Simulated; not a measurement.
Sb, A15: geometry optimisation

The calculation used DFT, RPBE, plane waves (420 eV) with PAW, scalar-relativistic. The PAW files were generated under PBE, with cores re-solved for the functional.

k-point mesh 4×4×4, Fermi-Dirac smearing 0.1 eV, no spin polarisation. Cell and atoms relax.

Starting structure:

```xyz
8
Lattice="6.0135 0.0000 0.0000 0.0000 6.0135 0.0000 0.0000 0.0000 6.0135" Properties=species:S:1:pos:R:3 pbc="T T T"
Sb    0.0000    0.0000    0.0000
Sb    3.0068    3.0068    3.0068
Sb    1.5034    0.0000    3.0068
Sb    4.5101    0.0000    3.0068
Sb    3.0068    1.5034    0.0000
Sb    3.0068    4.5101    0.0000
Sb    0.0000    3.0068    1.5034
Sb    0.0000    3.0068    4.5101
```

**Question.** What cell does the relaxation end in?

**Answer.** Pm-3n with a = 6.123 Å; 28.70 Å³ per atom against 27.18 at the start (5.6 %).

**Question.** How much energy does the relaxation gain?

**Answer.** 14.2 meV per atom.

The RPBE relaxation behind this (8 atoms in its input) needed 13 s of wall time on 4 threads of Arm Neoverse V1, with a peak memory of 0.78 GiB. The host was shared with other jobs. The program was a development build.
